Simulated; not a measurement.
Recipe of this trial structure of Ge: 4-connected net of one element (P4_2/mmc, No. 131). Its size is a rough estimate.

```
Ge
1.0
     3.49317    0.00000    0.00000
     0.00000    3.49317    0.00000
     0.00000    0.00000    6.58415
Ge
4
Direct
  0.00000 0.50000 0.00000
  0.50000 0.00000 0.50000
  0.00000 0.00000 0.25000
  0.00000 0.00000 0.75000
```

Theory: DFT PBE, scalar-relativistic, plane waves, PAW. Cutoff 420 eV, Gaussian smearing, Γ-centred meshes. Cell and atoms relax first on a coarse mesh and then on a finer one. In between, the cell is made exact in the group found at 0.06 Å. In metals the finer mesh still leaves noise of several meV/atom or more. The steps can't lower the symmetry of their start. No spin polarisation.

A guess keeps its type if space group and coordination stay and the shape of the cell changes little (axis ratios within about 15 %, angles within 6°); the volume may change.

Problem. Does it keep its structure type, or change into something else?

Solution. It keeps its type. The symmetry stays P4_2/mmc (No. 131). The volume per atom grows by 21.3 %, from 20.1 to 24.4 Å³. The shortest distance goes from 2.40 Å (Ge–Ge) to 2.56 Å (Ge–Ge). The ratio c/a of the conventional cell changes by a factor of 0.99. Counting neighbours within 15 % of an atom's shortest distance, the start has Ge 4 and the end Ge 4.

The last run used a 12×12×8 mesh (in the run's order of axes) for its 4-atom cell and Gaussian smearing of 0.10 eV. Symmetry constrained the relaxation, so the result can be a saddle point. Another cell of Ge relaxed alike, in Cccm, lies 156 meV/atom lower, so this cell isn't the stable form at this level.

Wall-clock times, where recorded: PBE single point (4 atoms), 3.4 s; PBE cell relaxation (3 runs, 4 to 6 atoms), 21 s to 3.3 min each. They ran on one thread of Arm Neoverse V2 or Intel Xeon Platinum 8488C (Sapphire Rapids). Launch command: `dft run input.yaml --threads 1 --pin off --max-ram 2560MiB --backend cpu --events-out ev --progress --plain --runs-dir out`. Each time covers all that its run computed. The hosts were shared, so the times are rough. The program was a development build.
